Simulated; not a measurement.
Free-standing sheet of InH$_{2}$N (a trial structure of the chair type):

```yaml
crystal:
  lattice:
    - [3.54423, 0.00000, 0.00000]
    - [-1.77211, 3.06939, 0.00000]
    - [0.00000, 0.00000, 32.00000]
  periodic: [true, true, false]
  atoms:
    - { symbol: In, position: [0.33333, 0.66667, 0.51251] }
    - { symbol: N, position: [0.66667, 0.33333, 0.48766] }
    - { symbol: H, position: [0.33333, 0.66667, 0.56639] }
    - { symbol: H, position: [0.66667, 0.33333, 0.45563] }
```

These are results of DFT PBE+D3(BJ), scalar-relativistic, plane waves, PAW, not measurements. Cutoff 420 eV; k points 9×9×1 on the computed 4-atom cell (Γ-centred); Gaussian smearing, width 0.02 eV; no spin polarisation. No periodic images along c.

Without a field its gap is 2.28 eV.

(1) An external electric field is applied along +c with the atoms held. How do the gap, the energy and the largest force respond?

## Answers

(1)
```json
{"field (V/Å)": "-0.20", "gap": "2.33 eV", "ΔE (meV/cell)": "-36.6", "largest force (eV/Å)": "0.098"}
{"field (V/Å)": "+0.10", "gap": "2.25 eV", "ΔE (meV/cell)": "15.1", "largest force (eV/Å)": "0.049"}
{"field (V/Å)": "+0.20", "gap": "2.21 eV", "ΔE (meV/cell)": "28.0", "largest force (eV/Å)": "0.097"}
{"field (V/Å)": "+0.35", "gap": "2.12 eV", "ΔE (meV/cell)": "43.4", "largest force (eV/Å)": "0.169"}
```

Run times: 5 timed runs behind this (PBE+D3(BJ) single point; inputs of 4 atoms) took 11 to 59 s of wall time each (median 12 s), on one thread (processor not recorded). The program was a development build.
